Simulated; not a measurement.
All numbers below come from DFT PBE, scalar-relativistic, plane waves, PAW. All cells share a 420 eV cutoff and Γ-centred k meshes spaced at most about 0.3 Å⁻¹ (about 0.25 or finer for metals, 2π included). No spin polarisation.

Temperature and zero-point effects are left out.

Two forms of B3Pd were relaxed alike.

1.

```cif
data_structure
_symmetry_space_group_name_H-M 'P-3m1'
_symmetry_Int_Tables_number 164
_cell_length_a 2.9225
_cell_length_b 2.9225
_cell_length_c 9.2737
_cell_angle_alpha 90.000
_cell_angle_beta 90.000
_cell_angle_gamma 120.000
_cell_volume 68.59
loop_
_atom_site_label
_atom_site_type_symbol
_atom_site_symmetry_multiplicity
_atom_site_Wyckoff_symbol
_atom_site_fract_x
_atom_site_fract_y
_atom_site_fract_z
_atom_site_occupancy
B1 B 2 c 0.00000 0.00000 0.78462 1
B2 B 2 d 0.33333 0.66667 0.93162 1
B3 B 2 d 0.66667 0.33333 0.87027 1
Pd1 Pd 2 d 0.33333 0.66667 0.37336 1
```

2.

```cif
data_structure
_symmetry_space_group_name_H-M 'P-6m2'
_symmetry_Int_Tables_number 187
_cell_length_a 2.8984
_cell_length_b 2.8984
_cell_length_c 4.8046
_cell_angle_alpha 90.000
_cell_angle_beta 90.000
_cell_angle_gamma 120.000
_cell_volume 34.95
loop_
_atom_site_label
_atom_site_type_symbol
_atom_site_symmetry_multiplicity
_atom_site_Wyckoff_symbol
_atom_site_fract_x
_atom_site_fract_y
_atom_site_fract_z
_atom_site_occupancy
B1 B 2 i 0.66667 0.33333 0.83879 1
B2 B 1 c 0.33333 0.66667 0.00000 1
Pd1 Pd 1 b 0.00000 0.00000 0.50000 1
```

**Question.** Which would you expect to be lower, and how large is the difference?

**Answer.** Cell 1 is lower, by 19 meV/atom. Cell 1 has space group P-3m1 (No. 164), 8.6 Å³/atom and no gap on its mesh; cell 2 has space group P-6m2 (No. 187), 8.7 Å³/atom and no gap. Counting B atoms around Pd (those within 1.25 times the shortest such distance or 1.15 times the sum of covalent radii, 1.27 where that leaves under three), cell 1 has Pd 4 and cell 2 has Pd 6. Cell 1 and cell 2 both hold B–B nets. Even the lower one lies +0.23 eV/atom against the reference forms of the elements (uncorrected), so neither is stable at this level. Both come from invented guesses. The lowest form computed isn't among them: it has space group P-3m1 (No. 164), 8.5 Å³/atom and lies 56 meV/atom below the best shown.

The k mesh leaves some 4 meV/atom of noise in the energy of each metallic cell. Cells relaxed within their symmetry can be saddle points. Some types were kept out of the candidates beforehand, so the set may lack a known form.
